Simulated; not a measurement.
## Trial structures of Al4Ir: starts and ends

Level of theory: DFT PBE, scalar-relativistic, plane waves, PAW. Settings: cutoff 420 eV, Γ-centred meshes spaced at most about 0.3 Å⁻¹, and about 0.25 Å⁻¹ or finer for metals (2π included), Gaussian smearing. Collinear spin in cells that started with moments and kept them past the coarse steps, no spin elsewhere.

Each guess was relaxed in cell and atoms at zero pressure, within the symmetry of its start. These are static total energies at zero pressure. Coordination counts all near atoms (those within 1.25 times the shortest distance at each site; a plus sign parts nearer from farther groups; a slash parts the counts of unlike sites).

```csv
guess,made from,start group,V start (Å³/atom),end group,V end (Å³/atom),coordination at the end,gap on mesh (eV),E over the lowest end (meV/atom)
1,MnB4 type,Immm,12.7,Immm,17.4,"Al 6+2, Ir 4+8",0,301
2,NiHg4 type,Im-3m,14.7,Im-3m,19.2,"Al 2+6, Ir 8",0,86
3,random cell,P6_3mc,15.2,P6_3/mmc,26.7,"Al 6/8, Ir 8",0,181
4,random cell,Pm-3m,17.4,Pm-3m,20.6,"Al 2/6, Ir 12+8",0,1439
5,random cell,P6/mmm,15.8,?,?,?,?,?
6,random cell,P4/mmm,15.3,P4/mmm,16.5,"Al 9/12+1, Ir 8+4",0,0
```

Guess 5 as it starts:

```yaml
crystal:
  lattice:
    - [3.85103, 0.00000, 0.00000]
    - [-1.92551, 3.33509, 0.00000]
    - [0.00000, 0.00000, 6.15341]
  atoms:
    - { symbol: Al, position: [0.50000, 0.00000, 0.00000] }
    - { symbol: Al, position: [0.00000, 0.50000, 0.00000] }
    - { symbol: Al, position: [0.50000, 0.50000, 0.00000] }
    - { symbol: Al, position: [0.00000, 0.00000, 0.00000] }
    - { symbol: Ir, position: [0.00000, 0.00000, 0.50000] }
```

**Question.** Predict the end of this guess and its energy over the lowest end.

**Answer.** It ends in space group P6/mmm (No. 191), with a = 5.303 Å, c = 4.520 Å, 22.0 Å³/atom and no gap. It lies 1.00 eV/atom over the lowest end, above guess 1 and below guess 4. Counting all near atoms, this end has Al 6/2+6, Ir 2 and the lowest (guess 6) has Al 9/12+1, Ir 8+4.

```
Al Ir
1.0
     5.30310    0.00000    0.00000
    -2.65155    4.59262    0.00000
     0.00000    0.00000    4.52028
Al Ir
4 1
Direct
  0.50000 0.00000 0.00000
  0.00000 0.50000 0.00000
  0.50000 0.50000 0.00000
  0.00000 0.00000 0.00000
  0.00000 0.00000 0.50000
```

Formation energies are uncorrected and refer to the elements' standard structures at the same level.

**Question.** Is the lowest end bound against the elements?

**Answer.** Yes: its formation energy is −0.30 eV/atom. It lies below the elements, which doesn't yet make it stable against other compounds or structures.

Spin–orbit coupling, which can matter for Ir, is left out. With atoms moved at random, P6_3/mmc came back. Other cells relaxed within their symmetry can be saddle points. A lower structure may well exist outside this small set. Some candidate types were left out of the draw beforehand, so a known form may be missing.

Run times: 6 of the runs behind this (PBE cell relaxation; inputs of 5 to 10 atoms) took 16 to 79 s of wall time each (median 46 s), on one thread of Arm Neoverse V1. Launch command: `dft run input.yaml --threads 1 --pin off --max-ram 2560MiB --backend cpu --events-out ev --progress --plain --runs-dir out`. The hosts were shared with other jobs. The program was a development build.
